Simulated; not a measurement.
**Relaxing K**

Computed with an electronic-structure code, DFT PBE, scalar-relativistic, plane waves, PAW. Cutoff 420 eV, Γ-centred k mesh, Gaussian smearing, no spin polarisation in the final step.

The start puts K on the sites of a reported S cell (R-3, No. 148), at a guessed volume.

```yaml
crystal:
  lattice:
    - [8.08546, 4.66814, 2.11536]
    - [-8.08546, 4.66814, 2.11536]
    - [0.00000, -9.33629, 2.11536]
  atoms:
    - { symbol: K, position: [0.58450, 0.35100, 0.24650] }
    - { symbol: K, position: [0.24650, 0.58450, 0.35100] }
    - { symbol: K, position: [0.35100, 0.24650, 0.58450] }
    - { symbol: K, position: [0.41550, 0.64900, 0.75350] }
    - { symbol: K, position: [0.75350, 0.41550, 0.64900] }
    - { symbol: K, position: [0.64900, 0.75350, 0.41550] }
```

Cell and atoms relax at zero pressure; the relaxation can't lower the symmetry of the start. After a coarse first stage the cell is made exact in the group found at 0.06 Å.

Energies count from the standard state of K at the same level.

Task: What does it relax into?

Result: It keeps R-3 (No. 148), but not the shape of the type it started on. Conventional cell: a = 18.898 Å, c = 4.677 Å. K is coordinated by 9 K at 4.53–4.70 Å, 2 K at 5.27 Å and 1 K at 5.85 Å.

Space group R-3:H (No. 148). a = 18.898 Å, b = 18.898 Å, c = 4.677 Å, α = 90.00°, β = 90.00°, γ = 120.00°
```json
{"atom": "K", "site": "18f", "symmetry": "1", "x": "0.8553", "y": "0.5601", "z": "0.5656"}
```

Task: What are its volume, energy, density and gap?

Result: The volume per atom is 80.36 Å³, the density is 0.81 g/cm³ and the energy over the standard structure is 0.05 eV/atom. The gap on the 9×9×9 mesh is 0 eV (a metal).

The final run used a 9×9×9 mesh on its 6-atom cell and 0.10 eV smearing. The k mesh leaves about 4 meV/atom of noise in metals. Symmetry constrained the relaxation, so the result can be a saddle point.

This form isn't the element's structure at ambient conditions.

Time and hardware: 6 timed runs behind this took 4.4 s to 14 min of wall time each (median 51 s), on one thread (processor not recorded). For example: PBE single point, 4.7 s; PBE cell relaxation (4 runs), 49 s to 14 min each. Each time covers all that its run computed. The program was a development build.
